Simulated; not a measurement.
**Ca2HN: reading a single point**

```
CELL_PARAMETERS angstrom
-0.02924 5.28471 5.22826
5.19827 0.00345 5.19557
5.21446 5.26822 -0.01274
ATOMIC_POSITIONS crystal
H 0.03192 0.98850 0.98672
H 0.52258 0.97713 0.01838
H 0.00361 0.01193 0.48491
H 0.99791 0.54030 0.98528
Ca 0.22800 0.25027 0.28843
Ca 0.21852 0.75286 0.81391
Ca 0.28547 0.24000 0.70798
Ca 0.72064 0.27524 0.75272
Ca 0.77336 0.21622 0.22957
Ca 0.73736 0.76465 0.72468
Ca 0.29085 0.74095 0.22482
Ca 0.75919 0.79671 0.20989
N 0.50884 0.50302 0.49716
N 0.97135 0.57160 0.45885
N 0.47817 0.47062 0.02533
N 0.49815 0.06783 0.44541
```

Single point with r2SCAN, no spin polarisation. Cutoff 500 eV, PAW datasets, 3×3×3 (shifted by 0, 0.5, 0 steps) k mesh, fermi-dirac filling (width 0.1 eV).

**Question.** Is the cell too large or too small?

**Answer.** The pressure is -7.4 GPa (compression positive), so with the atoms held at these fractions the cell would first shrink; the forces are large, so a full relaxation may end otherwise. The principal stresses -9.0, -8.0, -5.1 GPa differ, so its shape would change too.

**Question.** Which atom feels the largest force, and which way?

**Answer.** The largest is on Ca12: 3.82 eV/Å, components (1.38, 2.16, -2.84). It makes 118° with the line to a nearest neighbour, H2 at 2.28 Å.

**Question.** Describe some of the short contacts.

**Answer.** H–Ca at 2.15 Å: least valence density 0.23 e/Å³ and ELF 0.13 there. Ca–N at 2.26 Å: least valence density 0.38 e/Å³ and ELF 0.15 there. Both are smooth PAW fields, read partly inside the augmentation spheres.

**Question.** Is there a gap?

**Answer.** Counting bands on this mesh leaves a gap of 0.27 eV, but it is narrow, so a finer mesh and a narrower smearing would have to settle it.

**Question.** Is it stable against the elements?

**Answer.** -0.57 eV an atom against the elements' usual phases (free molecules for gases, crystals otherwise, with no correction for O₂ or N₂), so it is bound against them; other compounds may still compete. Relaxing would lower it.

Origin: a strained cell with displaced atoms, so it need not be a known compound. Caveats: the k mesh is coarse if the cell is a metal; atoms or cell far from equilibrium; the gap is not wide against the smearing.

The run behind this (16 atoms in its input) took 99 s on 2 threads (processor not recorded). The program was a development build.
